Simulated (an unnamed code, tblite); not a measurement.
TlBr: GFN1-xTB, run from Python

These are simulated results from tblite 0.8.0, not measurements. The cell was built from a prototype and was relaxed with r2SCAN in plane waves (unnamed code). Not every such cell is a known phase. All runs are without spin polarisation.

Space group Fm-3m (No. 225), cubic; a = 6.681 Å in the conventional setting, 37.28 Å³ an atom. Tl has 6 Br at 3.34 Å; Br has 6 Tl at 3.34 Å.

tblite solves periodic systems at the zone centre alone, so the script builds a cluster of 2×2×2 conventional cells (64 atoms), which folds in a coarse mesh of k points.

The script, run.py:

```python
import json
from ase import Atoms
from ase.build import make_supercell
from ase.units import Bohr, GPa, Hartree
from tblite.interface import Calculator

atoms = Atoms(['Tl', 'Br'],
              cell=[[-0.0, 3.340721, 3.340721], [3.340721, 0.0, 3.340721], [3.340721, 3.340721, 0.0]],
              scaled_positions=[[0.0, -0.0, -0.0], [0.5, 0.5, 0.5]],
              pbc=True)
cluster = make_supercell(atoms, [[-2, 2, 2], [2, -2, 2], [2, 2, -2]])
calc = Calculator('GFN1-xTB', cluster.numbers, cluster.positions / Bohr, lattice=cluster.cell[:] / Bohr, periodic=cluster.pbc)
calc.set('temperature', 0.02 / Hartree)
calc.set('max-iter', 150)
res = calc.singlepoint()
levels = res.get('orbital-energies') * Hartree
nv = round(res.get('orbital-occupations').sum() / 2)
cells = len(cluster) // len(atoms)
out = {'energy_per_cell': res.get('energy') * Hartree / cells, 'homo': levels[nv - 1], 'lumo': levels[nv],
       'stress': (-res.get('virial') * Hartree / cluster.get_volume() / GPa).tolist(), 'charges': res.get('charges')[:len(atoms)].tolist(), 'electrons': 2 * nv / cells}
json.dump(out, open('results.json', 'w'))
for key, value in out.items():
    print(key, value)
```

Command: `python run.py`.

Output:

```
------------------------------------------------------------
  cycle        total energy    energy error   density error
------------------------------------------------------------
      1     -160.2054343245  -1.5985565E+02   4.0133313E-01
      2     -137.1477757829   2.3057659E+01   8.6614182E-01
      3     -164.7685558875  -2.7620780E+01   1.9596779E-01
      4     -165.9987879113  -1.2302320E+00   5.5587923E-02
      5     -166.0721314874  -7.3343576E-02   2.8382645E-03
      6     -166.0692959501   2.8355373E-03   8.9903690E-03
      7     -166.0718279683  -2.5320182E-03   3.3497437E-03
      8     -166.0721849968  -3.5702847E-04   4.9477891E-04
      9     -166.0721923025  -7.3056721E-06   4.0384930E-05
     10     -166.0721922899   1.2548782E-08   2.6401408E-05
     11     -166.0721923026  -1.2649366E-08   2.3209783E-05
     12     -166.0721923197  -1.7153894E-08   7.2317633E-08
------------------------------------------------------------

energy_per_cell -141.22045416016735
homo -10.840325570593428
lumo -9.350774232118612
stress [[-1.3463892441861696, 6.979737787121321e-16, -1.3646839427053328e-15], [7.000797000937617e-16, -1.3463892441861676, -4.56107457043781e-18], [-1.3640357006195082e-15, -5.751145339803301e-18, -1.3463892441861465]]
charges [0.17256263892151968, -0.17254531174066282]
electrons 10.0
```

The cycle table is in hartree for the whole cluster, and the lines after it are in eV (the energy for one cell). The printed stress is in GPa and positive in compression, and the pressure is its mean diagonal.

GFN1-xTB gives a gap of 1.49 eV. On the same cell, plane-wave PBE (unnamed code, 6×6×6 k points and the special points) gives a gap of 2.17 eV and r2SCAN a gap of 2.50 eV; on shared hosts these took about 0.88 and 2.5 core-seconds on the 2-atom cell. Spin-orbit coupling, left out in all these runs, can cut or reorder the gap by tenths of an eV, up to about 1 eV with Pb or Bi. xTB was fitted to molecules, so gaps, charges and pressures of solids can be far off, and the gap also depends on the size of the cluster.

The same script was run on cells scaled at fixed shape and fractional coordinates:

| volume (Å³/atom) | energy (meV/atom) | pressure (GPa, positive in compression) | gap (eV) |
| --- | --- | --- | --- |
| 32.81 | 13.7 | 3.64 | 1.36 |
| 35.05 | -11.5 | 0.19 | 1.45 |
| 37.28 | 0.0 | -1.35 | 1.49 |
| 39.52 | 33.1 | -3.72 | 1.50 |
| 41.76 | 94.1 | -4.65 | 1.49 |

The pressure crosses zero near 35.3 Å³/atom, but the curve is too rough for a fit.

xTB was fitted mostly to molecules, and a small cluster samples few k points, so gaps, pressures and kinks along a curve can be far from a solid's.

Spin-orbit coupling is left out; in compounds of Pb, Bi, Tl or Hg it can lower a gap by up to about 1 eV, split its edges or invert the bands.
